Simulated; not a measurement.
Cu Kα1 powder pattern (kinematic, no thermal factors).
| 2θ (°) | relative intensity |
| --- | --- |
| 11.66 | 3 |
| 12.79 | 100 |
| 13.47 | 2 |
| 17.34 | 2 |
| 17.85 | 2 |
| 18.62 | 1 |
| 22.02 | 1 |
| 22.02 | 1 |
| 25.73 | 2 |
| 27.13 | 2 |
| 27.14 | 1 |
| 30.10 | 2 |
| 30.10 | 41 |
| 30.10 | 83 |
| 37.74 | 19 |
| 37.74 | 20 |
| 37.74 | 40 |
| 37.75 | 9 |
| 47.94 | 15 |
| 47.95 | 29 |
| 48.18 | 29 |
| 48.19 | 14 |
| 49.83 | 6 |
| 49.83 | 6 |
| 49.84 | 6 |
| 52.90 | 9 |
| 57.65 | 13 |
| 57.67 | 6 |
| 60.45 | 3 |
| 60.46 | 1 |
| 62.57 | 9 |
| 62.58 | 2 |
| 62.58 | 4 |
| 62.59 | 5 |
| 67.66 | 3 |
| 70.33 | 5 |
| 70.33 | 9 |
| 74.15 | 7 |
| 74.15 | 7 |
| 74.16 | 7 |
| 74.33 | 2 |
| 74.34 | 3 |
| 78.18 | 5 |
| 78.19 | 5 |
| 78.19 | 5 |
| 80.62 | 1 |
| 82.50 | 2 |
| 82.50 | 4 |
| 82.50 | 2 |
| 82.51 | 4 |
| 82.51 | 4 |
| 82.52 | 2 |
| 87.13 | 3 |
| 87.14 | 3 |
| 87.15 | 3 |
| 89.45 | 5 |
| 89.47 | 3 |
| 89.62 | 5 |
| 89.63 | 5 |
| 89.65 | 5 |

The pattern is computed from a structure relaxed with DFT PBE, scalar-relativistic, plane waves, PAW. No spin polarisation. Its elements are Hf, Se, Zr.

Q: Give the structure.

A: HfZr3Se8.
Space group P2/m (No. 10). a = 6.567 Å, b = 7.584 Å, c = 6.918 Å, α = 90.00°, β = 90.01°, γ = 90.00°
| atom | site | symmetry | x | y | z |
| --- | --- | --- | --- | --- | --- |
| Zr | 1b | 2/m | 0.0000 | 0.5000 | 0.0000 |
| Zr | 2j | 2 | 0.5000 | 0.2499 | 0.0000 |
| Hf | 1a | 2/m | 0.0000 | 0.0000 | 0.0000 |
| Se | 4o | 1 | 0.1656 | 0.2484 | 0.2285 |
| Se | 2n | m | 0.6664 | 0.5000 | 0.2291 |
| Se | 2m | m | 0.6692 | 0.0000 | 0.2284 |

A pattern alone doesn't exclude other cells with like lines; this is the one computed.

The structure comes from a generated guess; another structure or a mixture of phases may lie lower. No dispersion correction is applied, so the spacing between layers, chains or molecules is poorly fixed.

Wall-clock times with 12 atoms in the input, where recorded: PBE single point, 4.4 min; PBE cell relaxation, 6.2 min. They ran on 4 threads of Arm Neoverse V2. Launch command: `dft run input.yaml --threads 4 --pin off --max-ram 8192MiB --backend cpu --events-out ev --progress --plain --runs-dir out`. This isn't a like-for-like benchmark. The hosts were shared, so the times are rough. The program was a development build.
